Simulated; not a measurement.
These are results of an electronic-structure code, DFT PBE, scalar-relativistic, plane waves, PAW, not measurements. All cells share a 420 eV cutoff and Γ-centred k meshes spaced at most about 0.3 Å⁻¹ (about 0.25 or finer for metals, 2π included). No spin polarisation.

Temperature and zero-point effects are left out.

Two relaxed structures of YF:

1.

```
Y F
1.0
     3.53824    0.00000    0.00000
    -1.76912    3.06421    0.00000
     0.00000    0.00000    7.56868
Y F
2 2
Direct
  0.33333 0.66667 0.33164
  0.66667 0.33333 0.83164
  0.33333 0.66667 0.04150
  0.66667 0.33333 0.54150
```

2.

```
Y F
1.0
     1.88392    1.08768    6.44371
    -1.88392    1.08768    6.44371
     0.00000   -2.17536    6.44371
Y F
2 2
Direct
  0.24087 0.24087 0.24087
  0.75913 0.75913 0.75913
  0.37077 0.37077 0.37077
  0.62923 0.62923 0.62923
```

Question: Which is lower in energy, and by how much?

Answer: Cell 2 is lower, by 214 meV/atom. Cell 1 has space group P6_3mc (No. 186), 20.5 Å³/atom and no gap on its mesh; cell 2 has space group R-3m (No. 166), 19.8 Å³/atom and no gap. Counting F atoms around Y (those within 1.25 times the shortest such distance or 1.15 times the sum of covalent radii, 1.27 where that leaves under three; a plus sign parts nearer from farther groups), cell 1 has Y 1+3 and cell 2 has Y 4. The denser one is the lower, and pressure would at first widen the difference. In cell 1, Y has 1 F at 2.20 Å and 3 F at 2.59 Å; F is surrounded by 1 Y at 2.20 Å and 3 Y at 2.59 Å. In cell 2, Y has 4 F at 2.42–2.51 Å; around F lie 4 Y at 2.42–2.51 Å and 3 F at 2.61 Å. Both come from invented guesses. The lowest form computed isn't among them: it has the litharge type, space group P4/nmm (No. 129), 19.8 Å³/atom and lies 88 meV/atom below the best shown.

Cells relaxed within their symmetry can be saddle points. Some candidate types were left out of the draw beforehand, so a known form may be missing.
